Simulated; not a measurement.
Al3Sb2P as one 6-atom ordering (P3m1) on the zincblende lattice, relaxed with r2SCAN. P has 4 Al at 2.38–2.52 Å; Sb has 4 Al at 2.61–2.66 Å; Sb has 4 Al at 2.62–2.66 Å; Al has 3 P at 2.52 Å and 1 Sb at 2.66 Å; Al has 4 Sb at 2.61–2.66 Å; Al has 1 P at 2.38 Å and 3 Sb at 2.62 Å.

Space group P3m1 (No. 156). a = 4.203 Å, b = 4.203 Å, c = 10.319 Å, α = 90.00°, β = 90.00°, γ = 120.00°

| atom | site | symmetry | x | y | z |
| --- | --- | --- | --- | --- | --- |
| P | 1a | 3m. | 0.0000 | 0.0000 | 0.0004 |
| Sb | 1b | 3m. | 0.3333 | 0.6667 | 0.3228 |
| Sb | 1c | 3m. | 0.6667 | 0.3333 | 0.6748 |
| Al | 1b | 3m. | 0.3333 | 0.6667 | 0.0647 |
| Al | 1c | 3m. | 0.6667 | 0.3333 | 0.4172 |
| Al | 1a | 3m. | 0.0000 | 0.0000 | 0.7701 |

4 runs of the program on this cell differ in the functional (and in the settings that go with it). Levels are in eV from each run's valence top; v1 is the last filled band, c1 the first empty one.

Run A, mean stress -0.2 GPa (compression positive):

| point | v5 | v3 | v1 | c1 | c2 | c3 |
| --- | --- | --- | --- | --- | --- | --- |
| Γ | -0.59 | -0.58 | 0.00 | 0.99 | 2.82 | 3.01 |
| M | -3.09 | -2.59 | -1.42 | 1.36 | 1.84 | 2.66 |
| K | -3.99 | -2.43 | -1.94 | 2.35 | 2.37 | 2.48 |
| A | -2.13 | -0.48 | -0.14 | 1.28 | 2.95 | 3.35 |
| L | -3.31 | -2.06 | -1.15 | 1.47 | 2.11 | 2.32 |
| H | -3.58 | -2.94 | -2.43 | 3.61 | 3.67 | 3.81 |

Run B, mean stress 0.0 GPa (compression positive):

| point | v5 | v3 | v1 | c1 | c2 | c3 |
| --- | --- | --- | --- | --- | --- | --- |
| Γ | -0.57 | -0.57 | 0.00 | 0.76 | 2.56 | 2.77 |
| M | -2.92 | -2.49 | -1.37 | 1.06 | 1.54 | 2.37 |
| K | -3.79 | -2.31 | -1.88 | 2.05 | 2.05 | 2.17 |
| A | -2.05 | -0.46 | -0.14 | 1.02 | 2.68 | 3.04 |
| L | -3.18 | -1.97 | -1.11 | 1.16 | 1.85 | 2.05 |
| H | -3.41 | -2.78 | -2.35 | 3.27 | 3.31 | 3.46 |

Run C, mean stress -0.3 GPa (compression positive):

| point | v5 | v3 | v1 | c1 | c2 | c3 |
| --- | --- | --- | --- | --- | --- | --- |
| Γ | -0.60 | -0.59 | 0.00 | 1.62 | 3.46 | 3.65 |
| M | -3.15 | -2.63 | -1.45 | 2.00 | 2.48 | 3.31 |
| K | -4.08 | -2.48 | -1.98 | 3.00 | 3.02 | 3.12 |
| A | -2.17 | -0.49 | -0.14 | 1.92 | 3.59 | 4.00 |
| L | -3.39 | -2.10 | -1.18 | 2.12 | 2.75 | 2.96 |
| H | -3.67 | -3.00 | -2.47 | 4.27 | 4.34 | 4.49 |

Run D, mean stress +1.2 GPa (compression positive):

| point | v5 | v3 | v1 | c1 | c2 | c3 |
| --- | --- | --- | --- | --- | --- | --- |
| Γ | -0.54 | -0.54 | 0.00 | 0.36 | 2.11 | 2.20 |
| M | -2.81 | -2.40 | -1.31 | 0.81 | 1.26 | 2.02 |
| K | -3.65 | -2.21 | -1.79 | 1.74 | 1.75 | 1.86 |
| A | -1.95 | -0.44 | -0.14 | 0.66 | 2.22 | 2.61 |
| L | -3.06 | -1.88 | -1.06 | 0.88 | 1.47 | 1.75 |
| H | -3.30 | -2.67 | -2.26 | 2.95 | 2.99 | 3.13 |

Problem. Match the runs to PBE, r2SCAN, HSE06, PBE0.

Solution. A is HSE06, B is r2SCAN, C is PBE0, D is PBE. In order of the gap: PBE 0.36, r2SCAN 0.76, HSE06 0.99, PBE0 1.62 eV.

The calculation is spin-unpolarised, and the structure need not be a phase that has been made.

No spin-orbit coupling is included; it can move band edges with weight on the heavy atoms by tenths of an eV.

The program warns that its thresholds are loose for a hybrid's stress.

The meshes of the hybrids are coarse, so their gaps aren't converged to the digits shown.

Wall times with 6 atoms in the input: PBE relaxation, 11 s; PBE band structure, 12 s; r2SCAN relaxation, 16 s; r2SCAN single point, 17 s; PBE0 single point, 82 s; HSE06 single point, 90 s. They ran on 4 threads of Arm Neoverse V2. Launch command: `dft run input.yaml --threads 4 --pin off --max-ram 6451MiB --backend cpu --events-out ev --progress --plain --runs-dir out`. The times give a sense of scale, and aren't a controlled comparison. The hosts were shared, so the times are rough. The program was a development build.
